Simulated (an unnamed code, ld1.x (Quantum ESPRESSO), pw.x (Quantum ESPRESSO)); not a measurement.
# pw.x on bcc Pt: one setting changed

Potential: norm-conserving Troullier–Martins (Kleinman–Bylander form), ld1.x (Quantum ESPRESSO) 7.5, PBE; core [Xe] 4f14, reference 5d9 6s1 6p0; waves: 6p (bound, empty): rc 3.50 bohr; 5d (bound): rc 1.55 bohr; 5f channel at -0.1 Ry: rc 3.65 bohr; 6s (bound): rc 1.75 bohr; local part: the s channel; core correction: a·sin(br)/r model core inside 1.25 bohr.

The reference run (k-mesh 15³, cutoffs 85/340 Ry, Fermi–Dirac 0.01 Ry, mixing_beta 0.4, conv_thr 1e-9, no spin) gives 0.32 GPa at 15.859 Å³/atom, where all-electron LAPW gives -0.19 GPa. This run, with its own iteration cap, changes degauss to 1e-05, a wrong or extreme entry chosen on purpose.

```
&control
  calculation='scf', prefix='x', pseudo_dir='./', outdir='./tmp', tstress=.true., disk_io='none'
/
&system
  ibrav=0, nat=1, ntyp=1, ecutwfc=85, ecutrho=340, nbnd=12,
  occupations='smearing', smearing='fd', degauss=1e-05
/
&electrons
  conv_thr=1e-09, mixing_beta=0.4, electron_maxstep=70
/
ATOMIC_SPECIES
Pt 1.0 Pt.UPF
CELL_PARAMETERS angstrom
  -1.58272430 1.58272430 1.58272430
  1.58272430 -1.58272430 1.58272430
  1.58272430 1.58272430 -1.58272430
ATOMIC_POSITIONS crystal
Pt 0.0000 0.0000 0.0000
K_POINTS automatic
15 15 15 0 0 0
```

```bash
pw.x < Pt.scf.in > Pt.scf.out
```

Question: How does the run end?

Answer: It converges in 7 iterations; the free energy moves by +26.0 meV/atom and the pressure by -0.47 GPa. With next to no smearing the run approaches the zero-width result on this mesh, which converges more slowly with k-points.

```
Message from routine setup:
     using ibrav=0 with symmetry is DISCOURAGED, use correct ibrav instead
     lattice parameter (alat)  =       5.1804  a.u.
     unit-cell volume          =     107.0218 (a.u.)^3
     number of electrons       =        10.00
     number of Kohn-Sham states=           12
     kinetic-energy cutoff     =      85.0000  Ry
     charge density cutoff     =     340.0000  Ry
     scf convergence threshold =      1.0E-09
     Exchange-correlation= PBE
     number of k points=   120  Fermi-Dirac smearing, width (Ry)=  0.0000
     iteration #  1     ecut=    85.00 Ry     beta= 0.40
     total energy              =     -68.22972371 Ry
     estimated scf accuracy    <       0.08523226 Ry
     iteration #  2     ecut=    85.00 Ry     beta= 0.40
     total energy              =     -68.24036508 Ry
     estimated scf accuracy    <       0.00267596 Ry
     iteration #  3     ecut=    85.00 Ry     beta= 0.40
     total energy              =     -68.24070891 Ry
     estimated scf accuracy    <       0.00028688 Ry
     iteration #  4     ecut=    85.00 Ry     beta= 0.40
     total energy              =     -68.24071783 Ry
     estimated scf accuracy    <       0.00000072 Ry
     iteration #  5     ecut=    85.00 Ry     beta= 0.40
     total energy              =     -68.24071822 Ry
     estimated scf accuracy    <       0.00000019 Ry
     iteration #  6     ecut=    85.00 Ry     beta= 0.40
     total energy              =     -68.24071824 Ry
     estimated scf accuracy    <          9.2E-09 Ry
     iteration #  7     ecut=    85.00 Ry     beta= 0.40
     the Fermi energy is    16.3610 ev
!    total energy              =     -68.24071824 Ry
     estimated scf accuracy    <          2.2E-11 Ry
     smearing contrib. (-TS)   =      -0.00000009 Ry
     The total energy is F=E-TS. E is the sum of the following terms:
     one-electron contribution =      15.31596909 Ry
     hartree contribution      =       4.36914723 Ry
     xc contribution           =     -27.08771483 Ry
     ewald contribution        =     -60.83811965 Ry
     convergence has been achieved in   7 iterations
          total   stress  (Ry/bohr**3)                   (kbar)     P=       -1.49
     Message from routine punch:
     Nothing written, as per user request (disk_io='none')
```

The run took about 11 s on one core of a shared host (AMD EPYC 9R45 96-Core Processor, 96 threads, 376 GiB, load 38).
